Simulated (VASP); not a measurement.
Set up this calculation in VASP 6.6.1, as the native input.

```yaml
Task: single point
Functional: PBE
Potentials_or_basis: VASP PAW PBE potentials, release 64 (Sn_d, S)
Cutoff: 520 eV
k_mesh: 8 × 8 × 8
Occupations: fermi-dirac, width 0.02 eV
Spin: no spin polarisation
Dipole_correction: no
Further_INCAR_settings: ALGO = Fast; EDIFF = 1e-06; NBANDS = 17
```

The structure of SnS lies in POSCAR:

```
SnS
1.0
    0.0425372305      2.9035652234      2.9035652234
    2.9035652234      0.0425372305      2.9035652234
    2.9461024539      2.9461024539      0.0000000000
Sn S
1 1
Direct
    0.0000000000      0.0000000000      0.0000000000
    0.5000000000      0.5000000000      0.5000000000
```

The cell was built by a generator and needn't be a form met in nature.

The cell isn't the ideal one: shear_xy strain +2.9%.

One way to write it, as run:

INCAR

```
SYSTEM = SnS
PREC = Accurate ; ENCUT = 520
EDIFF = 1E-6 ; ISMEAR = -1
SIGMA = 0.02 ; LREAL = .False.
LASPH = .True. ; NELM = 100
ALGO = Fast ; ISIF = 2
LWAVE = .False. ; LCHARG = .False.
GGA = PE ; NBANDS = 17
```

KPOINTS

```
regular mesh
0
Gamma
  8 8 8
  0 0 0
```

Potentials or basis: VASP PAW PBE potentials, release 64 (Sn_d, S).

The run is started by

```sh
$ cat potpaw_PBE.64/Sn_d/POTCAR potpaw_PBE.64/S/POTCAR > POTCAR
$ mpirun -np 1 vasp_std > vasp.out
```

It gave:

```json
{
  "Pressure": "1.0 GPa",
  "Band gap on the k mesh": "0.44 eV, indirect (least direct gap 0.60 eV)"
}
```

Caveat: spin-orbit coupling is left out, which moves the levels of the heavy elements.

Run time: 48 s on 1 thread of Intel(R) Xeon(R) Platinum 8488C (Sapphire Rapids), on a shared host, peak memory 0.22 GiB.
